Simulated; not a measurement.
## A strain series on SnCl2 (CdI2 type): epitaxial in the xy plane

SnCl2, CdI2 type, relaxed with r2SCAN+rVV10 in a plane-wave code, then strained (epitaxial in the xy plane; changes of length per length, axes as in the cell below) with the atoms relaxed again within the symmetry that is left. Space group P-3m1 (No. 164), trigonal; a = 4.230 Å, c = 5.734 Å in the conventional setting, 29.62 Å³ an atom. Sn is surrounded by 6 Cl at 2.86 Å; Cl is surrounded by 3 Sn at 2.86 Å. Simulation only: spin-unpolarised, and no claim that this is the phase found in nature.

```yaml
crystal:
  lattice:
    - [4.23027, 0.00000, 0.00000]
    - [-2.11514, 3.66353, 0.00000]
    - [0.00000, 0.00000, 5.73427]
  atoms:
    - { symbol: Sn, position: [0.00000, 0.00000, 0.00000] }
    - { symbol: Cl, position: [0.33333, 0.66667, 0.25955] }
    - { symbol: Cl, position: [0.66667, 0.33333, 0.74045] }
```

Gaps are the least over each mesh (PBE 12×12×4, r2SCAN 12×12×4, HSE06 6×6×4 when unstrained) and the special points, which keep their unstrained names.

```
strain (%)  free normal strain (%)  gap, PBE (eV)  gap, r2SCAN (eV)  gap, HSE06 (eV)  edges, HSE06
     -1.56                   +1.97          2.126             2.392            2.938         H → A
      -1.0                   +1.21          2.092             2.353            2.903         H → A
       0.0                    0.00          2.045             2.295            2.852         H → A
     +1.13                   -1.95          1.984             2.222            2.787         H → A
     +2.39                   -3.74          1.941             2.168                –             –
```

Between zero and the nearest strains the slope of the HSE06 gap against strain is -0.051 eV per percent for negative and -0.057 for positive strain.

No spin-orbit coupling is included; it can move band edges with weight on the heavy atoms by tenths of an eV.

The meshes of the hybrids are coarse, so their gaps aren't converged to the digits shown.

Wall time of the runs with 3 atoms in the input: PBE single point (5 runs), 1.1 to 12 s each; r2SCAN single point (5 runs), 2.4 to 24 s each; HSE06 single point (4 runs), 28 s to 5.3 min each. They ran on 2 to 4 threads of Intel Xeon 6975P-C (Granite Rapids), where recorded. Launch command of the longest: `dft run input.yaml --threads 2 --pin off --max-ram 2211MiB --backend cpu --events-out ev --progress --plain --runs-dir out`. The times give a sense of scale, and aren't a controlled comparison. Some hosts were shared, so the times are rough. The program was a development build.
